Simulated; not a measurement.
**NbV₃Co₄Si₄, a cell with a point defect**

```
CELL_PARAMETERS angstrom
5.80554 0.19612 0.06480
0.11847 3.53448 0.04698
0.07462 0.08955 7.12627
ATOMIC_POSITIONS crystal
V 0.03025 0.23740 0.83043
Nb 0.47691 0.75156 0.32098
V 0.51945 0.24162 0.67665
V 0.97293 0.76436 0.17983
Co 0.14069 0.23906 0.43775
Co 0.34373 0.75574 0.94052
Co 0.65272 0.24558 0.06186
Co 0.85392 0.73666 0.56232
Si 0.26182 0.24741 0.11393
Si 0.23585 0.74943 0.62829
Si 0.75273 0.23281 0.37488
Si 0.72250 0.76711 0.86939
```

The numbers come from plane-wave PAW DFT: r2SCAN, no spin polarisation, 500 eV, 3×5×3 (shifted by 0.5, 0, 0 steps) k points, cold occupations (width 0.1063 eV). Nothing was relaxed.

Electronic structure: It is a metal on this mesh, though the bands barely overlap, with about 6.3 states/eV a cell as the mean within 0.25 eV of the Fermi level, mostly Co d (44 %) and V d (41 %).
Stress: The pressure is 1.5 GPa (compression positive), so with the atoms held at these fractions the cell would first expand; the forces are large, so a full relaxation may end otherwise. The principal stresses -11.7, -3.4, 19.5 GPa differ, so its shape would change too.
Forces: The largest is on Si11: 3.03 eV/Å, components (2.88, 0.44, 0.83). It makes 74° with the line to a nearest neighbour, Co8 at 2.23 Å.
Formation energy: -0.47 eV an atom against the elements' usual phases (free molecules for gases, crystals otherwise, with no correction for O₂ or N₂), so it is bound against them; other compounds may still compete. Relaxing would lower it.

Origin: a cell with a point defect, so it need not be a known compound. Caveats: no spin polarisation, so a magnetic state may lie lower; the k mesh is coarse if the cell is a metal; atoms or cell far from equilibrium.

The run behind this (12 atoms in its input) took 2.3 min (wall time) on 2 threads (processor not recorded). The program was a development build.
